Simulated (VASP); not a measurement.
# Si3N4 (P31c) in VASP: further runs, part 2 of 2

VASP 6.6.1. The steps go on from the part before.

## 3. Electric field gradients, PBE

INCAR reads:

```
SYSTEM = Si3N4
PREC = Accurate ; ENCUT = 520
EDIFF = 1E-8 ; ISMEAR = -1
SIGMA = 0.02 ; LREAL = Auto
LASPH = .True. ; NELM = 100
ALGO = Fast ; ISIF = 2
LWAVE = .False. ; LCHARG = .False.
GGA = PE ; LEFG = .True.
NBANDS = 84
```

KPOINTS reads:

```
Automatic mesh
0
Gamma
  4 4 5
  0 0 0
```

POSCAR reads:

```
Si3N4
1.0
    7.7650000000      0.0000000000      0.0000000000
   -3.8825000000      6.7246872604      0.0000000000
    0.0000000000      0.0000000000      5.6275000000
Si N
12 16
Direct
    0.5119131261      0.0823944890      0.1925079466
    0.9176055110      0.4295186372      0.1925079466
    0.5704813628      0.4880868739      0.1925079466
    0.0823944890      0.5119131261      0.6925079466
    0.4295186372      0.9176055110      0.6925079466
    0.4880868739      0.5704813628      0.6925079466
    0.1676192541      0.2535666468      0.9857572458
    0.7464333532      0.9140526073      0.9857572458
    0.0859473927      0.8323807459      0.9857572458
    0.2535666468      0.1676192541      0.4857572458
    0.9140526073      0.7464333532      0.4857572458
    0.8323807459      0.0859473927      0.4857572458
    0.0000000000      0.0000000000      0.9867190667
    0.0000000000      0.0000000000      0.4867190667
    0.3333333333      0.6666666667      0.6341183064
    0.6666666667      0.3333333333      0.1341183064
    0.3441666589      0.9543346072      0.9654620044
    0.0456653928      0.3898320517      0.9654620044
    0.6101679483      0.6558333411      0.9654620044
    0.9543346072      0.3441666589      0.4654620044
    0.3898320517      0.0456653928      0.4654620044
    0.6558333411      0.6101679483      0.4654620044
    0.3186679653      0.3159721434      0.2325936788
    0.6840278566      1.0026958219      0.2325936788
   -0.0026958219      0.6813320347      0.2325936788
    0.3159721434      0.3186679653      0.7325936788
    1.0026958219      0.6840278566      0.7325936788
    0.6813320347     -0.0026958219      0.7325936788
```

Potentials or basis: VASP PAW PBE potentials, release 64 (Si, N).

Command:

```sh
> cat potpaw_PBE.64/Si/POTCAR potpaw_PBE.64/N/POTCAR > POTCAR
> mpirun -np 1 vasp_std > vasp.out
```

OUTCAR:

```text
SYSTEM = Si3N4
   PREC = Accurate
   ENCUT = 520
   EDIFF = 1E-8
   ISMEAR = -1
   LREAL = Auto
   LASPH = .True.
   NELM = 100
   ISIF = 2
   GGA = PE

 ion  position               nearest neighbor table
   1  0.512  0.082  0.193-  16 1.73  17 1.74  24 1.75  21 1.75  10 2.92   2 2.95   3 2.95   8 2.96
                            12 2.97   5 3.02   5 3.02   9 3.11
   2  0.918  0.430  0.193-  16 1.73  18 1.74  25 1.75  20 1.75  12 2.92   3 2.95   1 2.95   9 2.96
                            11 2.97   4 3.02   4 3.02   7 3.11
   3  0.570  0.488  0.193-  16 1.73  19 1.74  23 1.75  22 1.75  11 2.92   2 2.95   1 2.95   7 2.96
                            10 2.97   6 3.02   6 3.02   8 3.11
   4  0.082  0.512  0.693-  15 1.73  20 1.74  27 1.75  18 1.75   7 2.92   6 2.95   5 2.95  11 2.96
                             9 2.97   2 3.02   2 3.02  12 3.11
   5  0.430  0.918  0.693-  15 1.73  21 1.74  28 1.75  17 1.75   9 2.92   6 2.95   4 2.95  12 2.96
                             8 2.97   1 3.02   1 3.02  10 3.11
   6  0.488  0.570  0.693-  15 1.73  22 1.74  26 1.75  19 1.75   8 2.92   4 2.95   5 2.95  10 2.96
                             7 2.97   3 3.02   3 3.02  11 3.11
   7  0.168  0.254  0.986-  23 1.72  13 1.73  26 1.74  18 1.74   4 2.92   3 2.96   6 2.97   8 3.00
                             9 3.00  10 3.04  10 3.04   2 3.11
   8  0.746  0.914  0.986-  24 1.72  13 1.73  28 1.74  19 1.74   6 2.92   1 2.96   5 2.97   9 3.00
                             7 3.00  12 3.04  12 3.04   3 3.11
   9  0.086  0.832  0.986-  25 1.72  13 1.73  27 1.74  17 1.74   5 2.92   2 2.96   4 2.97   8 3.00
[... 9 lines left out ...]
  15  0.333  0.667  0.634-   5 1.73   4 1.73   6 1.73
  16  0.667  0.333  0.134-   2 1.73   1 1.73   3 1.73
  17  0.344  0.954  0.965-   1 1.74   9 1.74   5 1.75
  18  0.046  0.390  0.965-   2 1.74   7 1.74   4 1.75
[... 8 lines left out ...]
  27  0.003  0.684  0.733-  11 1.72   9 1.74   4 1.75
  28  0.681  0.997  0.733-  12 1.72   8 1.74   5 1.75

  LATTYP: Found a hexagonal cell.
 ALAT       =     7.7650000000
 C/A-ratio  =     0.7247263361

  Lattice vectors:

 A1 = (   7.7650000000,   0.0000000000,   0.0000000000)
[... 1352 lines left out ...]
    -3.882500000  6.724687260  0.000000000     0.000000000  0.148705800  0.000000000
     0.000000000  0.000000000  5.627500000     0.000000000  0.000000000  0.177698801

 POSITION                                       TOTAL-FORCE (eV/Angst)
 -----------------------------------------------------------------------------------
      3.65511      0.55408      1.08334         0.002791     -0.016368     -0.002675
      5.45760      2.88838      1.08334         0.012779      0.010601     -0.002675
      2.53479      3.28223      1.08334        -0.015571      0.005767     -0.002675
     -1.34771      3.44246      3.89709        -0.015571     -0.005767     -0.002675
     -0.22739      6.17061      3.89709         0.002791      0.016368     -0.002675
      1.57510      3.83631      3.89709         0.012779     -0.010601     -0.002675
[... 20 lines left out ...]
     -2.63481      4.59987      4.12267         0.007056      0.005140     -0.001921
      1.41851      6.70656      4.12267         0.000924     -0.008681     -0.001921
 -----------------------------------------------------------------------------------
    total drift:                                0.000001      0.000002     -0.004222

  FREE ENERGIE OF THE ION-ELECTRON SYSTEM (eV)
  ---------------------------------------------------
  free  energy   TOTEN  =      -229.0262242733 eV

  energy  without entropy=     -229.0262242733  energy(sigma->0) =     -229.02622427

 Electric field gradients (V/A^2)
---------------------------------------------------------------------
 ion       V_xx      V_yy      V_zz      V_xy      V_xz      V_yz
---------------------------------------------------------------------
   1       7.291    -7.874     0.583   -11.391    -4.890    -1.211
   2     -13.948    13.365     0.583    -0.871     3.494    -3.630
   3       5.783    -6.365     0.583    12.262     1.396     4.841
   4       5.783    -6.365     0.583   -12.262     1.396    -4.841
   5       7.291    -7.874     0.583    11.391    -4.890     1.211
   6     -13.948    13.365     0.583     0.871     3.494     3.630
[... 20 lines left out ...]
  27      -9.851    -3.135    12.986   -24.896    16.612    15.921
  28      16.746   -29.732    12.986     9.538     5.482   -22.347
---------------------------------------------------------------------

 Electric field gradients after diagonalization (V/A^2)
 (convention: |V_zz| > |V_xx| > |V_yy|)
----------------------------------------------------------------------
 ion       V_xx      V_yy      V_zz     asymmetry (V_yy - V_xx)/ V_zz
----------------------------------------------------------------------
   1      14.432     0.312   -14.744       0.958
   2      14.432     0.312   -14.744       0.958
   3      14.432     0.312   -14.744       0.958
   4      14.432     0.312   -14.744       0.958
   5      14.432     0.312   -14.744       0.958
   6      14.432     0.312   -14.744       0.958
[... 20 lines left out ...]
  27      22.930    18.412   -41.342       0.109
  28      22.930    18.411   -41.342       0.109
----------------------------------------------------------------------

           NMR quadrupolar parameters

 Cq : quadrupolar parameter    Cq=e*Q*V_zz/h
 eta: asymmetry parameters     (V_yy - V_xx)/ V_zz
 Q  : nuclear electric quadrupole moment in mb (millibarn)
----------------------------------------------------------------------
 ion       Cq(MHz)       eta       Q (mb)
----------------------------------------------------------------------
   1      -0.036       0.958       1.000
   2      -0.036       0.958       1.000
   3      -0.036       0.958       1.000
   4      -0.036       0.958       1.000
   5      -0.036       0.958       1.000
   6      -0.036       0.958       1.000
[... 20 lines left out ...]
  27      -0.100       0.109       1.000
  28      -0.100       0.109       1.000
----------------------------------------------------------------------
```

stdout:

```text
POSCAR found type information on POSCAR SiN
 POSCAR found :  2 types and      28 ions
 scaLAPACK will be used
 LDA part: xc-table for (Slater+PW92), standard interpolation
 POSCAR, INCAR and KPOINTS ok, starting setup
 FFT: planning ... GRIDC
 FFT: planning ... GRID_SOFT
 FFT: planning ... GRID
 WAVECAR not read
 entering main loop
ion   1
     0.0000353     1.1711363     0.2290136     0.0306891     0.4828802    -0.3082639
     0.0000487     1.1711363     0.2290136     0.0306891     0.4828802    -0.3082639
     0.0000670     1.1711363     0.2290136     0.0306891     0.4828802    -0.3082639
     0.0000923     1.1711363     0.2290136     0.0306891     0.4828802    -0.3082639

     0.0000353    10.0157518     1.3655633    -0.4871919     4.3146763    -6.1856778
     0.0000487    10.0157418     1.3655620    -0.4871913     4.3146719    -6.1856711
     0.0000670    10.0157250     1.3655599    -0.4871903     4.3146647    -6.1856598
     0.0000923    10.0156973     1.3655564    -0.4871886     4.3146526    -6.1856411
[... 106 lines left out ...]
     0.0000353     0.1787894     0.5782538     0.9010732     7.2946810    -1.8644329
     0.0000487     0.1787891     0.5782535     0.9010723     7.2946737    -1.8644311
     0.0000670     0.1787886     0.5782529     0.9010706     7.2946616    -1.8644281
     0.0000923     0.1787878     0.5782520     0.9010679     7.2946414    -1.8644230

ion  12
     0.0000353    -0.1817770    -0.8739463     0.0507409    -0.221
```

Run time: 7.2 min. Hardware: 1 thread of Intel Xeon 6975P-C (Granite Rapids), shared host; peak memory 0.5 GiB.

What came out:

```
Free energy            : -229.0262 eV
Pressure               : 3.9 GPa
Largest force          : 0.018 eV/Å
Band gap on the k mesh : 4.68 eV, indirect (least direct gap 4.74 eV)
```

Forces on the atoms (eV/Å):
```
Si   0.003 -0.016 -0.003
Si   0.013  0.011 -0.003
Si  -0.016  0.006 -0.003
Si  -0.016 -0.006 -0.003
Si   0.003  0.016 -0.003
Si   0.013 -0.011 -0.003
Si   0.002 -0.006  0.000
Si   0.004  0.004  0.000
Si  -0.006  0.001  0.000
Si  -0.006 -0.001  0.000
Si   0.002  0.006  0.000
Si   0.004 -0.004  0.000
N    0.000  0.000  0.001
N    0.000  0.000  0.001
N    0.000  0.000  0.018
N    0.000  0.000  0.018
N    0.003  0.000 -0.002
N   -0.001  0.003 -0.002
N   -0.002 -0.003 -0.002
N   -0.002  0.003 -0.002
N    0.003  0.000 -0.002
N   -0.001 -0.003 -0.002
N    0.007 -0.005 -0.002
N    0.001  0.009 -0.002
N   -0.008 -0.004 -0.002
N   -0.008  0.004 -0.002
N    0.007  0.005 -0.002
N    0.001 -0.009 -0.002
```

Levels at points of the mesh, in eV from the valence-band top:
```
           k point  band 62  band 63  band 64  band 65  band 66  band 67
(0.00, 0.00, 0.00)    -0.69    -0.38    -0.06     4.68     4.68     4.98
(0.50, 0.00, 0.00)    -0.68    -0.56     0.00     5.01     5.22     5.31
```

Electric field gradients, principal values (V/Å²):
| atom | Vxx | Vyy | Vzz |
| --- | --- | --- | --- |
| 1 Si | 0.312 | 14.432 | -14.744 |
| 2 Si | 0.312 | 14.432 | -14.744 |
| 3 Si | 0.312 | 14.432 | -14.744 |
| 4 Si | 0.312 | 14.432 | -14.744 |
| 5 Si | 0.312 | 14.432 | -14.744 |
| 6 Si | 0.312 | 14.432 | -14.744 |
| 7 Si | -1.357 | -7.535 | 8.892 |
| 8 Si | -1.357 | -7.535 | 8.892 |
| 9 Si | -1.357 | -7.535 | 8.892 |
| 10 Si | -1.357 | -7.535 | 8.892 |
| 11 Si | -1.357 | -7.535 | 8.892 |
| 12 Si | -1.357 | -7.535 | 8.892 |
| 13 N | 26.300 | 26.301 | -52.601 |
| 14 N | 26.300 | 26.301 | -52.601 |
| 15 N | 17.685 | 17.686 | -35.371 |
| 16 N | 17.685 | 17.686 | -35.371 |
| 17 N | 19.080 | 23.938 | -43.018 |
| 18 N | 19.081 | 23.938 | -43.019 |
| 19 N | 19.080 | 23.938 | -43.018 |
| 20 N | 19.080 | 23.938 | -43.018 |
| 21 N | 19.081 | 23.938 | -43.019 |
| 22 N | 19.080 | 23.938 | -43.018 |
| 23 N | 18.411 | 22.930 | -41.341 |
| 24 N | 18.412 | 22.930 | -41.342 |
| 25 N | 18.411 | 22.930 | -41.342 |
| 26 N | 18.411 | 22.930 | -41.341 |
| 27 N | 18.412 | 22.930 | -41.342 |
| 28 N | 18.411 | 22.930 | -41.342 |

Caveat: an odd mesh through Γ misses points on the zone boundary, where band edges often lie.
